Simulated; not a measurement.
**W(110) / 1 layer Mo(110) / W(110): resistance against film thickness**

Wanted: interface resistance and thickness dependence for W(110) / 1 layer Mo(110) / W(110).

Method: plane-wave DFT, LDA, PAW files; ballistic transport by layer matching (Landauer), zero bias; PAW set soft_1.

Report form: the programs' logs are mostly left out.

### Step 1. The starting structure

The cell holds 10 atoms: 9 W and 1 Mo. Cell: a = 2.741 Å, b = 2.741 Å, c = 22.341 Å, α = 90.0°, β = 90.0°, γ = 109.5°. It derives from W and Mo. Regions: lead, 9 atoms (9 W); films, 1 atom (1 Mo). The structure is stacked along c, and the current runs across the ab planes.

### Step 2. With 1 layer

The film is laid into the lead at the lead's in-plane lattice, and the cell closes on the lead's own image. The mesh across the current, 28×28, is finer than the density's, because channels open and close sharply across the zone. Energies from -1 to 1 eV in steps of 0.036 eV cover the slope of the Fermi function at 300 K, so the program can form a conductance.

The input, input.yaml:

```yaml
crystal:
  lattice:
    - [1.5824, -2.2378515411, 0.0]
    - [1.5824, 2.2378515411, 0.0]
    - [0.0, 0.0, 22.3409678841]
  atoms:
    - { symbol: W, position: [0.0, 0.0, 0.0500840329] }
    - { symbol: W, position: [0.5, 0.5, 0.1502520987] }
    - { symbol: W, position: [0.0, 0.0, 0.2504201645] }
    - { symbol: W, position: [0.5, 0.5, 0.3505882303] }
    - { symbol: Mo, position: [0.0, 0.0, 0.4499159671] }
    - { symbol: W, position: [0.5, 0.5, 0.5492437039] }
    - { symbol: W, position: [0.0, 0.0, 0.6494117697] }
    - { symbol: W, position: [0.5, 0.5, 0.7495798355] }
    - { symbol: W, position: [0.0, 0.0, 0.8497479013] }
    - { symbol: W, position: [0.5, 0.5, 0.9499159671] }
kpoints:
  mp_grid: { grid: [14, 14, 2] }
hamiltonian:
  xc: lda
  pseudopotentials: { kind: paw, paw: { folder: soft_1 }, xc_functional: pbe }
scf:
  occupations: { method: fermi_dirac, width: 0.1 }
output:
  transmission: { leads: [[0, 1]], kmesh: [28, 28], e_range: [-1.0, 1.0], de: 0.036 }
  write_potential: true
  write_density: true
  volumetric_format: npy
  elf: true
```

Launch:

```
> dft run input.yaml --threads 4 --pin off --max-ram 8192MiB --backend cpu --events-out ev --progress --plain --runs-dir out
```

Wall time 2 min (4 threads of Intel Xeon 6975P-C (Granite Rapids), shared host); peak memory 1.6 GiB; 7.2 min of CPU time.

Numbers from this step:

- free energy: -96019.0050 eV
- energy at zero smearing: -96018.9170 eV
- Fermi energy: 21.99 eV
- cell area: 7.082 Å²
- step of the lead's potential: 1 meV
- ballistic conductance of the lead: 9.43e14 S/m²
- estimated errors of the lead's conductance: 0, 8.7, 0.2 % (band edges, k-mesh, distance from neutral)
- lead conductance per cell: 0.8617 G₀
- conductance of the junction: 8.86e14 S/m²
- junction conductance per cell: 0.8096 G₀
- estimated errors of the junction's conductance: 0.1, 0, 7.9, 0.3, 0.2 % (energy step, band edges, k-mesh, leads' steps, distance from neutral)
- area resistance that the stack adds (contact term taken off, spin by spin): 0.06824 fΩ m²

Per spin. The transmission, zone mean by energy, zero at the Fermi level:

```tsv
energy (eV)	transmission, zone mean
-1.000	0.825
-0.928	0.820
-0.856	0.828
-0.784	0.820
-0.712	0.770
-0.676	0.757
-0.604	0.726
-0.532	0.761
-0.460	0.771
-0.388	0.742
-0.316	0.708
-0.244	0.711
-0.172	0.728
-0.100	0.762
-0.028	0.785
0.008	0.816
0.080	0.875
0.152	0.985
0.224	1.03
0.296	1.02
0.368	1.10
0.440	1.16
0.512	1.26
0.584	1.29
0.656	1.28
0.692	1.29
0.764	1.30
0.836	1.36
0.908	1.41
0.980	1.46
```

Per spin. The open channels, zone mean, lead by energy, zero at the Fermi level:

```tsv
energy (eV)	open channels, zone mean, lead
-1.000	0.867
-0.892	0.890
-0.820	0.880
-0.712	0.837
-0.640	0.786
-0.532	0.804
-0.424	0.804
-0.352	0.778
-0.244	0.773
-0.136	0.793
-0.064	0.798
0.008	0.870
0.044	0.893
0.116	1.03
0.224	1.12
0.332	1.15
0.404	1.19
0.512	1.36
0.620	1.35
0.692	1.39
0.800	1.45
0.872	1.54
0.980	1.61
```

Transmission over k1 and k2. At 0.0080 eV from the Fermi level.

Values, 12 rows by 16 columns, each cell a mean:
```
2.12 1.57 1.00 1.49 0.22 0.07 0.00 0.42 1.50 1.07 0.00 0.30 0.43 1.00 1.05 1.63
1.00 1.00 1.06 1.47 0.56 0.08 0.00 0.00 0.00 0.04 0.24 0.28 0.59 1.00 1.00 1.00
0.73 0.94 0.78 2.34 1.95 1.48 0.24 0.00 0.00 0.25 0.96 1.00 0.99 0.87 0.57 0.57
0.62 0.07 0.12 1.32 2.06 2.59 2.14 0.57 0.56 0.79 1.43 1.06 1.00 0.71 0.00 0.30
0.26 0.00 0.00 0.00 0.87 2.18 1.66 1.11 1.24 1.03 1.25 1.10 0.69 0.38 0.07 0.50
1.70 0.61 0.00 0.00 0.00 0.85 1.09 1.81 1.90 1.55 1.00 0.42 0.00 0.00 0.24 1.77
1.52 1.06 0.01 0.11 0.14 0.94 1.05 1.58 1.74 1.27 1.17 0.68 0.00 0.00 0.00 0.42
0.00 0.00 0.12 0.92 0.99 1.57 1.33 0.99 0.99 1.36 2.74 2.38 1.04 0.08 0.00 0.00
0.62 0.07 0.14 1.00 1.00 1.04 0.96 0.14 0.14 0.43 1.82 2.19 1.95 1.24 0.00 0.29
1.00 1.00 1.00 0.99 0.85 0.85 0.60 0.00 0.00 0.00 0.12 1.32 1.95 1.94 1.18 1.37
1.26 1.04 1.00 1.00 0.00 0.00 0.07 0.49 0.26 0.00 0.00 0.00 0.61 1.06 1.01 1.21
2.42 1.59 1.00 0.99 0.52 0.17 0.24 1.78 1.70 0.61 0.00 0.69 0.64 1.07 1.12 2.34
```
Columns: k1 (b1) from -0.5 to 0.464; rows upwards: k2 (b2) from -0.5 to 0.464.

Open channels over k1 and k2. At 0.0080 eV from the Fermi level.

Values, 12 rows by 16 columns, each cell a mean:
```
2.22 1.73 1.00 1.57 0.37 0.12 0.00 0.49 1.71 1.22 0.00 0.49 0.43 1.00 1.06 1.67
1.00 1.00 1.08 1.73 0.57 0.08 0.00 0.00 0.00 0.08 0.29 0.29 0.59 1.00 1.00 1.00
0.76 1.00 0.98 2.57 2.00 1.51 0.24 0.00 0.00 0.29 1.00 1.00 1.00 0.88 0.57 0.57
0.86 0.12 0.12 1.35 2.18 2.80 2.29 0.57 0.57 0.82 1.47 1.06 1.00 0.71 0.00 0.49
0.33 0.00 0.00 0.00 0.94 2.29 1.73 1.16 1.29 1.04 1.27 1.14 0.71 0.51 0.08 0.57
1.88 0.73 0.00 0.00 0.00 0.86 1.12 1.94 2.00 1.63 1.00 0.43 0.00 0.00 0.29 2.00
1.71 1.22 0.02 0.14 0.14 0.96 1.06 1.67 1.86 1.37 1.20 0.71 0.00 0.00 0.00 0.49
0.00 0.00 0.14 1.00 1.00 1.61 1.37 1.00 1.00 1.41 2.88 2.55 1.06 0.08 0.00 0.00
0.86 0.12 0.14 1.00 1.00 1.04 1.00 0.14 0.14 0.47 1.92 2.37 2.00 1.27 0.00 0.49
1.00 1.00 1.00 1.00 0.86 0.86 0.73 0.00 0.00 0.00 0.12 1.35 2.14 2.22 1.31 1.43
1.29 1.04 1.00 1.00 0.00 0.00 0.08 0.57 0.33 0.00 0.00 0.00 0.73 1.10 1.04 1.29
2.49 1.63 1.00 1.00 0.73 0.24 0.29 2.00 1.88 0.73 0.00 0.98 0.67 1.08 1.14 2.49
```
Columns: k1 (b1) from -0.5 to 0.464; rows upwards: k2 (b2) from -0.5 to 0.464.

Valence density in the ca plane at fractional y = 0.000, with atoms of W and Mo within 0.2 Å of it. It is the smooth field of the valence electrons, not physical close to the nuclei.

Ten even steps from '0' (0.3 e/Å³) to '9' (7.0 e/Å³), each cell a mean:
```
77510000000267620000000159830000000047751000
44200000000034300000000024410000000014420000
01000000000001000000000001000000000000100000
00000000000000000000000000000000000000000000
00000000000000000000000000000000000000000000
22100000000012100000000012200000000012210000
66410000000157510000000147620000000036630000
77610000000377730000000279940000000157761000
```
Columns run along c (16.0 Å, from fractional 0.04 to 0.76 of the cell), rows up along a (2.7 Å). Atoms in or near the plane, at fractional coordinates: W at (0.05, 0.00), W at (0.25, 0.00), Mo at (0.45, 0.00), W at (0.65, 0.00).

Electrostatic potential energy in the ca plane at fractional y = 0.000, with atoms of W and Mo within 0.2 Å of it. With pseudopotentials it is smooth inside the atoms' cores, unlike the true potential.

Ten even steps from '0' (-28 eV) to '9' (23 eV), each cell a mean:
```
00158999998300038999998400017999999610015999
21379999999521259999999720148999999841137999
66799999999866689999999976689999999976679999
88999999999998999999999999999999999998899999
77899999999987899999999988899999999987789999
33589999999743479999999842369999999863358999
00159999998410148999999500027999999620026999
01048999997201027999998300006999999510115899
```
Columns run along c (16.0 Å, from fractional 0.04 to 0.76 of the cell; values clipped at the 3rd and 97th percentile), rows up along a (2.7 Å). Atoms in or near the plane, at fractional coordinates: W at (0.05, 0.00), W at (0.25, 0.00), Mo at (0.45, 0.00), W at (0.65, 0.00).

ELF in the ca plane at fractional y = 0.000, with atoms of W and Mo within 0.2 Å of it. It is the smooth field of the valence electrons, not physical close to the nuclei.

Ten even steps from '0' (0.17) to '9' (0.69), each cell a mean:
```
65942543441684861443441498982343353386593254
89613432342279722432342169841343344148951343
34224433354124214533344124312543345213412443
33356433456433346543355422235543345533335543
22235433455222225533345212214543345422223543
67413432352157512532343147621443344127731443
88832533441598851443342389961343353278882353
31852544541860671454441595792354453392194254
```
Columns run along c (16.0 Å, from fractional 0.04 to 0.76 of the cell), rows up along a (2.7 Å). Atoms in or near the plane, at fractional coordinates: W at (0.05, 0.00), W at (0.25, 0.00), Mo at (0.45, 0.00), W at (0.65, 0.00).

The lead's potential steps by 1 meV from period to period, small in itself. The program estimates the junction's conductance to 7.9 % from the k-mesh, 0.2 % from the leads' distance from neutral and 0.3 % from their steps.

By hand: 1/G − 1/G_lead = 1/0.8857 − 1/0.9427 = 0.0683 fΩ m² with G in 10¹⁵ S/m².

### Step 3. With 3 layers, k-mesh 14×14×1, film layers 3

The stack now holds 3 film layers; the k-mesh follows the cell, and the energies span -0.27 to 0.27 eV.

System of this step: W(110) / 3 layers Mo(110) / W(110). The cell holds 12 atoms: 9 W and 3 Mo. Its edges and angles: a = 2.741 Å, b = 2.741 Å, c = 26.742 Å, α = 90.0°, β = 90.0°, γ = 109.5°. It derives from W and Mo. Regions: lead, 9 atoms (9 W); films, 3 atoms (3 Mo). The structure is stacked along c, and the current runs across the ab planes.

The input, input.yaml:

```yaml
crystal:
  lattice:
    - [1.5824, -2.2378515411, 0.0]
    - [1.5824, 2.2378515411, 0.0]
    - [0.0, 0.0, 26.7415759124]
  atoms:
    - { symbol: W, position: [0.0, 0.0, 0.0418421777] }
    - { symbol: W, position: [0.5, 0.5, 0.125526533] }
    - { symbol: W, position: [0.0, 0.0, 0.2092108884] }
    - { symbol: W, position: [0.5, 0.5, 0.2928952437] }
    - { symbol: Mo, position: [0.0, 0.0, 0.375877555] }
    - { symbol: Mo, position: [0.5, 0.5, 0.4581578223] }
    - { symbol: Mo, position: [0.0, 0.0, 0.5404380896] }
    - { symbol: W, position: [0.5, 0.5, 0.623420401] }
    - { symbol: W, position: [0.0, 0.0, 0.7071047563] }
    - { symbol: W, position: [0.5, 0.5, 0.7907891116] }
    - { symbol: W, position: [0.0, 0.0, 0.874473467] }
    - { symbol: W, position: [0.5, 0.5, 0.9581578223] }
kpoints:
  mp_grid: { grid: [14, 14, 1] }
hamiltonian:
  xc: lda
  pseudopotentials: { kind: paw, paw: { folder: soft_1 }, xc_functional: pbe }
scf:
  occupations: { method: fermi_dirac, width: 0.1 }
output:
  transmission:
    leads: [[0, 1]]
    kmesh: [28, 28]
    e_range: [-0.27, 0.27]
    de: 0.036
  write_potential: true
  write_density: true
  volumetric_format: npy
```

Run time: 48 s. Hardware: 4 threads; peak memory 1.3 GiB; 2.9 min of CPU time.

This step gave:

```yaml
free_energy: -105704.7611 eV
energy_at_zero_smearing: -105704.6512 eV
fermi_energy: 21.81 eV
step_of_the_lead_s_potential: 0.8 meV
estimated_errors_of_the_lead_s_conductance: 0, 8.7, 0.3 % (band edges, k-mesh, distance from neutral)
lead_conductance_per_cell: 0.8624 G₀
conductance_of_the_junction: 8.34e14 S/m²
junction_conductance_per_cell: 0.7623 G₀
estimated_errors_of_the_junction_s_conductance: 0.1, 0, 6.9, 0.6, 0.2 % (energy step, band edges, k-mesh, leads' steps, distance from neutral)
area_resistance_that_the_stack_adds_contact_term_taken_off_spin_by_spin: 0.1390 fΩ m²
```

Per spin. Transmission, zone mean against energy, zero at the Fermi level:

```tsv
energy (eV)	transmission, zone mean
-0.270	0.653
-0.234	0.663
-0.198	0.663
-0.162	0.684
-0.126	0.709
-0.090	0.725
-0.054	0.731
-0.018	0.748
0.018	0.772
0.054	0.790
0.090	0.823
0.126	0.887
0.162	0.918
0.198	0.945
0.234	0.962
0.270	0.980
```

The conductance of the junction is 8.3e14 S/m², 5.8 % under the 8.9e14 S/m² of the last finished run, within the error estimates, leads' steps apart, of 7.9 and 6.9 %.

### Step 4. With 5 layers, k-mesh 14×14×1, film layers 5

The stack now holds 5 film layers; the k-mesh follows the cell, and the energies span -0.27 to 0.27 eV.

System of this step: W(110) / 5 layers Mo(110) / W(110). The cell holds 14 atoms: 9 W and 5 Mo. Cell: a = 2.741 Å, b = 2.741 Å, c = 31.142 Å, α = 90.0°, β = 90.0°, γ = 109.5°. It derives from W and Mo. Regions: lead, 9 atoms (9 W); films, 5 atoms (5 Mo). The structure is stacked along c, and the current runs across the ab planes.

input.yaml, the sections that differ from step 3:

```yaml
crystal:
  lattice:
    - [1.5824, -2.2378515411, 0.0]
    - [1.5824, 2.2378515411, 0.0]
    - [0.0, 0.0, 31.1421839407]
  atoms:
    - { symbol: W, position: [0.0, 0.0, 0.0359295858] }
    - { symbol: W, position: [0.5, 0.5, 0.1077887575] }
    - { symbol: W, position: [0.0, 0.0, 0.1796479291] }
    - { symbol: W, position: [0.5, 0.5, 0.2515071007] }
    - { symbol: Mo, position: [0.0, 0.0, 0.3227634321] }
    - { symbol: Mo, position: [0.5, 0.5, 0.3934169231] }
    - { symbol: Mo, position: [0.0, 0.0, 0.4640704142] }
    - { symbol: Mo, position: [0.5, 0.5, 0.5347239052] }
    - { symbol: Mo, position: [0.0, 0.0, 0.6053773963] }
    - { symbol: W, position: [0.5, 0.5, 0.6766337276] }
    - { symbol: W, position: [0.0, 0.0, 0.7484928993] }
    - { symbol: W, position: [0.5, 0.5, 0.8203520709] }
    - { symbol: W, position: [0.0, 0.0, 0.8922112425] }
    - { symbol: W, position: [0.5, 0.5, 0.9640704142] }
# kpoints, hamiltonian, scf, output: as in step 3
```

The job ended after 63 s (4 threads; peak memory 1.8 GiB; 3.8 min of CPU time).

Numbers from this step:

- free energy: -115390.5113 eV
- energy at zero smearing: -115390.3789 eV
- Fermi energy: 21.66 eV
- step of the lead's potential: 0.6 meV
- ballistic conductance of the lead: 9.32e14 S/m²
- estimated errors of the lead's conductance: 0, 8.7, 1 % (band edges, k-mesh, distance from neutral)
- lead conductance per cell: 0.8515 G₀
- conductance of the junction: 8.51e14 S/m²
- junction conductance per cell: 0.7776 G₀
- estimated errors of the junction's conductance: 0.1, 0.1, 7.4, 0.1, 0.5 % (energy step, band edges, k-mesh, leads' steps, distance from neutral)
- area resistance that the stack adds (contact term taken off, spin by spin): 0.1021 fΩ m²

Per spin. The transmission, zone mean by energy, zero at the Fermi level:

```tsv
energy (eV)	transmission, zone mean
-0.270	0.690
-0.234	0.697
-0.198	0.701
-0.162	0.706
-0.126	0.722
-0.090	0.745
-0.054	0.758
-0.018	0.770
0.018	0.788
0.054	0.798
0.090	0.816
0.126	0.867
0.162	0.898
0.198	0.937
0.234	0.963
0.270	0.987
```

The conductance of the junction is 8.5e14 S/m², 2.0 % over the 8.3e14 S/m² of the last finished run, within the error estimates, leads' steps apart, of 6.9 and 7.4 %.

### Step 5. With 7 layers, k-mesh 14×14×1, film layers 7

The stack now holds 7 film layers; the k-mesh follows the cell, and the energies span -0.27 to 0.27 eV.

System of this step: W(110) / 7 layers Mo(110) / W(110). The cell holds 16 atoms: 9 W and 7 Mo. Its edges and angles: a = 2.741 Å, b = 2.741 Å, c = 35.543 Å, α = 90.0°, β = 90.0°, γ = 109.5°. It derives from W and Mo. Regions: lead, 9 atoms (9 W); films, 7 atoms (7 Mo). The structure is stacked along c, and the current runs across the ab planes.

input.yaml, the sections that differ from step 4:

```yaml
crystal:
  lattice:
    - [1.5824, -2.2378515411, 0.0]
    - [1.5824, 2.2378515411, 0.0]
    - [0.0, 0.0, 35.5427919691]
  atoms:
    - { symbol: W, position: [0.0, 0.0, 0.0314810882] }
    - { symbol: W, position: [0.5, 0.5, 0.0944432647] }
    - { symbol: W, position: [0.0, 0.0, 0.1574054412] }
    - { symbol: W, position: [0.5, 0.5, 0.2203676177] }
    - { symbol: Mo, position: [0.0, 0.0, 0.2828015925] }
    - { symbol: Mo, position: [0.5, 0.5, 0.3447073656] }
    - { symbol: Mo, position: [0.0, 0.0, 0.4066131387] }
    - { symbol: Mo, position: [0.5, 0.5, 0.4685189118] }
    - { symbol: Mo, position: [0.0, 0.0, 0.5304246848] }
    - { symbol: Mo, position: [0.5, 0.5, 0.5923304579] }
    - { symbol: Mo, position: [0.0, 0.0, 0.654236231] }
    - { symbol: W, position: [0.5, 0.5, 0.7166702058] }
    - { symbol: W, position: [0.0, 0.0, 0.7796323823] }
    - { symbol: W, position: [0.5, 0.5, 0.8425945588] }
    - { symbol: W, position: [0.0, 0.0, 0.9055567353] }
    - { symbol: W, position: [0.5, 0.5, 0.9685189118] }
# kpoints, hamiltonian, scf, output: as in step 4
```

It took 65 s on 4 threads; peak memory 2 GiB; 3.8 min of CPU time.

This step gave:

```
free energy                                                                : -125076.2571 eV
energy at zero smearing                                                    : -125076.0913 eV
Fermi energy                                                               : 21.58 eV
step of the lead's potential                                               : 0.5 meV
ballistic conductance of the lead                                          : 9.47e14 S/m²
estimated errors of the lead's conductance                                 : 0, 8.7, 0.7 % (band edges, k-mesh, distance from neutral)
lead conductance per cell                                                  : 0.8657 G₀
conductance of the junction                                                : 8.46e14 S/m²
junction conductance per cell                                              : 0.7733 G₀
estimated errors of the junction's conductance                             : 0.1, 0.1, 7.3, 0.1, 0.3 % (energy step, band edges, k-mesh, leads' steps, distance from neutral)
area resistance that the stack adds (contact term taken off, spin by spin) : 0.1261 fΩ m²
```

Per spin. Transmission, zone mean against energy, zero at the Fermi level:

```tsv
energy (eV)	transmission, zone mean
-0.270	0.677
-0.234	0.702
-0.198	0.693
-0.162	0.712
-0.126	0.736
-0.090	0.753
-0.054	0.755
-0.018	0.763
0.018	0.775
0.054	0.795
0.090	0.823
0.126	0.848
0.162	0.880
0.198	0.910
0.234	0.957
0.270	1.00
```

The conductance of the junction is 8.5e14 S/m², 0.54 % under the 8.5e14 S/m² of the last finished run, within the error estimates, leads' steps apart, of 7.4 and 7.3 %.

(Part 1 of 2 ends here.)

[Logs are printed without paths, hosts, clocks, repeated set-up lines and the standing remarks that a program may print on its own settings, such as how far it seeks lower states.]

[Hosts, paths, dates, database ids (printed as entryN), source tags and the programs' standing remarks are cut or masked in the printed files.]
